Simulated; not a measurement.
## Gd₂O₃ (P6/mmm)

All numbers below come from an electronic-structure code, DFT PBE, scalar-relativistic, plane waves, PAW.

Cutoff 420 eV; k points 9×9×6 on the computed 5-atom cell (Γ-centred); Gaussian smearing, width 0.10 eV; collinear spin from starting moments 7.4 7.8 0.0 0.0 0.0 μB.

The structure is relaxed at this level of theory with its symmetry kept, and needn't be the ground state of this composition.

Space group P6/mmm (No. 191). a = 4.507 Å, b = 4.507 Å, c = 7.078 Å, α = 90.00°, β = 90.00°, γ = 120.00°
```csv
atom,site,symmetry,x,y,z
Gd,1b,6/mmm,0.0000,0.0000,0.5000
Gd,1a,6/mmm,0.0000,0.0000,0.0000
O,3g,mmm,0.5000,0.0000,0.5000
```

| Quantity | Value |
| --- | --- |
| Space group | P6/mmm (No. 191) |
| Volume per atom | 24.90 Å³ |
| Formation energy from the elements' standard states (uncorrected) | -0.494 eV/atom |
| Kohn–Sham band gap | none (metal) |
| Density of states at the Fermi level | 3.4 states/eV per cell |
| Orbital (Löwdin) character within 0.5 eV of the Fermi level | Gd 4f 68 %, Gd 5d 16 %, O 2p 10 % |
| Bader charge by site (e) | Gd (1 in the cell) 1.83, Gd (1 in the cell) 0.44, O (3 in the cell) -0.76 |
| Total moment | 14.40 μB per cell |
| Moment by site (μB) | Gd1 6.74, Gd2 7.08 |

Spin-orbit coupling is left out, which matters for the bands of heavy elements.

Only this magnetic start was tried.

The cell was found from a structure generator's guess, not taken from experiment. The 4f shell has no Hubbard U here. Löwdin shares on free-atom orbitals overweight diffuse shells.

Wall times with 5 atoms in the input, where recorded: PBE cell relaxation, 5.9 min; PBE single point, 11 min. They ran on one thread of Intel Xeon Platinum 8488C (Sapphire Rapids). Launch command: `dft run input.yaml --threads 1 --pin off --max-ram 2560MiB --backend cpu --events-out ev --progress --plain --runs-dir out`. The times give a sense of scale, and aren't a controlled comparison. The hosts were shared, so the times are rough. The program was a development build.
